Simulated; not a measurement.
Theory: DFT PBE, scalar-relativistic, plane waves, PAW. Cutoff 420 eV, Γ-centred meshes of about 0.25 Å⁻¹ or finer for metals and 0.3 Å⁻¹ for insulators (2π included), Gaussian smearing. No spin polarisation.

A search over trial structures of BiO gave this relaxed cell.

```
CELL_PARAMETERS angstrom
3.63338 0.00000 0.00000
-1.81669 3.14660 0.00000
0.00000 0.00000 22.52823
ATOMIC_POSITIONS crystal
Bi 0.33333 0.66667 0.05668
Bi 0.66667 0.33333 0.94332
Bi 0.33333 0.66667 0.76138
Bi 0.00000 0.00000 0.61966
Bi 0.66667 0.33333 0.23862
Bi 0.00000 0.00000 0.38034
O 0.00000 0.00000 0.80508
O 0.33333 0.66667 0.57933
O 0.66667 0.33333 0.69223
O 0.00000 0.00000 0.19492
O 0.66667 0.33333 0.42067
O 0.33333 0.66667 0.30777
```

Wave vectors count in units of this cell's reciprocal vectors.

**Question.** Is it a true minimum?

**Answer.** It is unstable on this q mesh. The phonons at Γ go imaginary, to 69i cm⁻¹ at q = (0.00, 0.00, 0.00). (Phonon run: 12×12×2 k mesh, Gaussian smearing of 0.10 eV.) A kick in a repeat of the cell lowered it by 63 meV/atom on a coarse mesh, into P1, which no converged run confirmed. Bi on its first site has 3 Bi at 3.30 Å, 6 Bi at 3.63 Å and 3 O at 3.75 Å; Bi on its second site is surrounded by 3 O at 2.32 Å and 3 O at 2.61 Å; Bi on its third site has 3 O at 2.29 Å and 3 O at 2.66 Å; O on its first site has 3 Bi at 2.32 Å, 3 O at 3.30 Å, 6 O at 3.63 Å and 3 Bi at 3.75 Å; 2 more sites not described.

No dispersion correction is applied, so the spacing and binding between layers, chains or molecules are poorly described. These runs have no spin–orbit coupling, which can matter for Bi. Phonons of metals hang on the k mesh and the smearing.

Wall time of the runs, where recorded: PBE cell relaxation (12 atoms), 9 min on one thread; PBE phonon run, 23 min on 3 threads. They ran on Arm Neoverse V1. Launch command of the longer: `dft run input.yaml --threads 3 --pin off --max-ram 7680MiB --backend cpu --events-out ev --progress --plain --runs-dir out`. Each time covers all that its run computed. The hosts were shared, and the program was a development build.
